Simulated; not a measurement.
**AuCu3-type AcSi3**

Computed with an electronic-structure code (plane waves, PAW, 600 eV cutoff): PBEsol, scalar-relativistic, no spin polarisation, Γ-centred 8×8×8 mesh, 0.05 eV Gaussian smearing; PAW files: the program's generated set soft_2.

```
Ac Si
1.0
     4.38388    0.00000    0.00000
     0.00000    4.38388    0.00000
     0.00000    0.00000    4.38388
Ac Si
1 3
Direct
  0.00000 0.00000 0.00000
  0.00000 0.50000 0.50000
  0.50000 0.50000 0.00000
  0.50000 0.00000 0.50000
```

The structure was built from a prototype; whether the compound forms in it isn't claimed.

Cell and atoms are those of this level's equilibrium.

Path: Γ–X–M–Γ–R–X | R–M, with Γ = (0.000, 0.000, 0.000), X = (0.000, 0.500, 0.000), M = (0.500, 0.500, 0.000), R = (0.500, 0.500, 0.500) in reciprocal vectors of the calculation's cell.

**Question.** Is it a metal or an insulator, and if it has a gap, where are the band edges on this path?

**Answer.** A metal: bands cross the Fermi level.

Levels between -4 and 2 eV from the Fermi level at the path's named points:
| point | below E_F (eV) | above E_F (eV) |
| --- | --- | --- |
| Γ | -2.20 -2.20 -2.20 | 0.82 0.82 0.82 |
| X | -2.98 -2.98 -2.50 | 0.02 0.02 0.74 0.85 |
| M | -1.79 -1.79 -0.69 -0.58 | 0.79 0.79 |
| R | -1.57 -1.57 -1.57 |  |

The calculation's cell holds 33 valence electrons, an odd number. Without magnetic order each band takes two, so one stays part-filled and the crystal must be a metal.

Scalar-relativistic only: spin–orbit splittings of the heavy atoms' levels are missing. Spin polarisation wasn't tried. A displaced or strained copy of the relaxed cell lay 4.1 meV/atom lower, so the structure isn't a true minimum at this level, unless the mesh, which matters in a metal, makes it so.

Run times: of two timed runs behind this (PBEsol single point; inputs of 4 atoms), the shorter took 8.3 s of wall time and the longer 11 s, on 4 threads of AMD EPYC 7R43 (Zen 3). Launch command: `dft run input.yaml --threads 4 --pin off --max-ram 4096MiB --backend cpu --events-out ev --progress --plain --runs-dir out`. The hosts were shared, so the times are rough. The program was a development build.
